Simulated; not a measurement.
## Structures of CaSiB3: which is lowest?

Plane-wave DFT with scalar-relativistic PAW potentials, cutoff 420 eV, Γ-centred meshes chosen by cell and gap, Gaussian smearing with energies taken to zero width. Every cell was relaxed (cell and atoms) in a run of its own, within the symmetry of its start. Functional: PBE.

Relaxed structures (starts from databases or built by putting these elements on another compound's sites):
A. R-3m, 10 atoms in the computed cell, a = 5.159 Å, c = 15.732 Å; sites (symmetry × multiplicity) Ca 3m × 6, Si 3m × 6, B .m × 18; start: built
B. I4mm, 5 atoms in the computed cell, a = 3.642 Å, c = 8.270 Å; sites (symmetry × multiplicity) Ca 4mm × 2, Si 4mm × 2, B 2mm. × 4 + 4mm × 2; start: built

Problem. Rank them by energy. Could pressure change the order?

Solution.
```tsv
structure	group	E − E(lowest) (meV/atom)	V (Å³/atom)	gap on mesh (eV)
A	R-3m	0.0	12.09	0.00
B	I4mm	312	10.97	0.00
```

A is lowest, 312 meV/atom under B. B is denser by 1.12 Å³/atom, so pressure favours it: ΔE/ΔV, with ΔE in eV and 1 eV/Å³ = 160.2 GPa, gives about 45 GPa for equal enthalpy if both cells were rigid; at such pressures compression changes ΔV much, so this is a scale only. Other structures may lie lower than all of these, and vibrations aren't counted.

Time and hardware: of two timed runs behind this (PBE cell relaxation; inputs of 5 to 10 atoms), the shorter needed 2.4 min of wall time and the longer 4.5 min, on one thread of Arm Neoverse V1. Launch command: `dft run input.yaml --threads 1 --pin off --max-ram 2560MiB --backend cpu --events-out ev --progress --plain --runs-dir out`. The hosts were shared with other jobs. The program was a development build.
